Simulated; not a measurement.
All numbers below come from DFT PBE, scalar-relativistic, plane waves, PAW. All cells share a 420 eV cutoff and Γ-centred k meshes spaced about 0.3 Å⁻¹ or finer (0.25 for metals, 2π included). Collinear spin in cells that started with moments and kept them past the coarse steps, no spin elsewhere.

These are static total energies at zero pressure. All come from trial cells, and lower structures may exist.

Question: Which of these relaxed structures of NaHf₃NbBi₃ is the lowest in energy?
A.

```
Na Hf Nb Bi
1.0
     3.23849    1.86974    5.30496
    -3.23849    1.86974    5.30496
     0.00000   -3.73949    5.30496
Na Hf Nb Bi
1 3 1 3
Direct
  0.50000 0.50000 0.50000
  0.50000 0.50000 0.00000
  0.00000 0.50000 0.50000
  0.50000 0.00000 0.50000
  0.00000 0.00000 0.00000
  0.00000 0.00000 0.50000
  0.50000 0.00000 0.00000
  0.00000 0.50000 0.00000
```

B.

```
Na Hf Nb Bi
1.0
     3.38265    1.95297    4.81392
    -3.38265    1.95297    4.81392
     0.00000   -3.90595    4.81392
Na Hf Nb Bi
1 3 1 3
Direct
  0.00000 0.00000 0.00000
  0.50000 0.50000 0.00000
  0.00000 0.50000 0.50000
  0.50000 0.00000 0.50000
  0.50000 0.50000 0.50000
  0.00000 0.00000 0.50000
  0.50000 0.00000 0.00000
  0.00000 0.50000 0.00000
```

C.

```
Na Hf Nb Bi
1.0
     5.95428    0.00000    0.00000
     0.00000    5.95428    0.00000
     0.00000    0.00000    5.95428
Na Hf Nb Bi
1 3 1 3
Direct
  0.50000 0.50000 0.50000
  0.50000 0.00000 0.00000
  0.00000 0.50000 0.00000
  0.00000 0.00000 0.50000
  0.00000 0.00000 0.00000
  0.00000 0.50000 0.50000
  0.50000 0.00000 0.50000
  0.50000 0.50000 0.00000
```

Answer: B. It has space group R-3m (No. 166); the next, A, with space group R-3m (No. 166), lies 192 meV/atom higher. Counting all near atoms (those within 1.25 times the shortest distance at each site), the lowest and the next both have Na 12, Hf 12, Nb 12, Bi 12. Even the lowest lies +0.17 eV/atom against the elements.

These runs have no spin–orbit coupling, which can matter for Bi and Hf. Cells relaxed within their symmetry can be saddle points. Some candidate types were left out of the draw beforehand, so a known form may be missing.

Cost: 6 of the runs behind this (PBE cell relaxation; inputs of 8 atoms) took 27 s to 7.2 min of wall time each (median 2.3 min), on one thread of Arm Neoverse V1. Launch command: `dft run input.yaml --threads 1 --pin off --max-ram 2560MiB --backend cpu --events-out ev --progress --plain --runs-dir out`. The hosts were shared, and the program was a development build.
